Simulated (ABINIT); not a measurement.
# TiP in ABINIT: convergence with tolvrs

Input of the first run (tolvrs 0.01); the others differ in this setting and in those tied to it:

The input run.abi:

```
# Pseudopotentials
pp_dirpath "./"
pseudos "Ti.GGA_PBE-JTH.xml, P.GGA_PBE-JTH.xml"

# Structure
acell 3.9248668997 3.9248668997 3.9248668997 Angstrom
rprim
     0.0000000000     0.7071067812     0.7071067812
     0.7071067812     0.0000000000     0.7071067812
     0.7071067812     0.7071067812     0.0000000000
ntypat 2
znucl 22 15
natom 2
typat 1 2
xred
     0.5000000000     0.5000000000     0.5000000000
     0.2500000000     0.2500000000     0.2500000000

# Plane-wave basis
ecut 20.0
pawecutdg 40.0
pawxcdev 0

# k points
kptopt 1
ngkpt 8 8 8
nshiftk 1
shiftk 0.0 0.0 0.0

# Exchange and correlation
ixc -106131

# Bands and occupations
nband 13
occopt 4
tsmear 0.00367493

# SCF cycle
nstep 100
tolvrs 0.01

# Output
iomode 3
prtwf 0
prtden 0
prteig 0
prtebands 0
```

Potentials or basis: JTH PAW PBE v2.0.

Launch:

```bash
$ abinit run.abi > log 2>&1
```

The cell was built by a generator and needn't be a form met in nature.

Hardware: 1 thread of AMD EPYC 7571, with other jobs on the host.

**Question.** The values tried are 0.01, 0.001, 0.0001, 1e-05, 1e-06, 1e-08, 1e-10, 1e-13, loosest first. From which on does the pressure stay within 0.1 GPa of the tightest run that finished?

**Answer.** From 0.0001 on.

| tolvrs | energy less the tightest run (meV/atom) | pressure (GPa) | SCF cycles | CPU time (s) | peak memory (GiB) |
| --- | --- | --- | --- | --- | --- |
| 0.01 | 0.10 | 6.52 | 6 | 21 | 0.11 |
| 0.001 | -0.01 | 4.99 | 7 | 24 | 0.12 |
| 0.0001 | 0.00 | 3.68 | 8 | 26 | 0.12 |
| 1e-05 | 0.00 | 3.67 | 9 | 29 | 0.12 |
| 1e-06 | 0.00 | 3.76 | 10 | 30 | 0.11 |
| 1e-08 | 0.00 | 3.76 | 11 | 33 | 0.12 |
| 1e-10 | 0.00 | 3.76 | 13 | 38 | 0.11 |
| 1e-13 | 0.00 | 3.76 | 16 | 49 | 0.12 |

Against the tightest run, the energy stays within 1 meV/atom from 0.01 on. The tightest run that finished is the yardstick and may itself not be fully converged.

Caveat, for the tightest run too: the PAW data sets were made with another functional, which shifts forces and pressure a little.
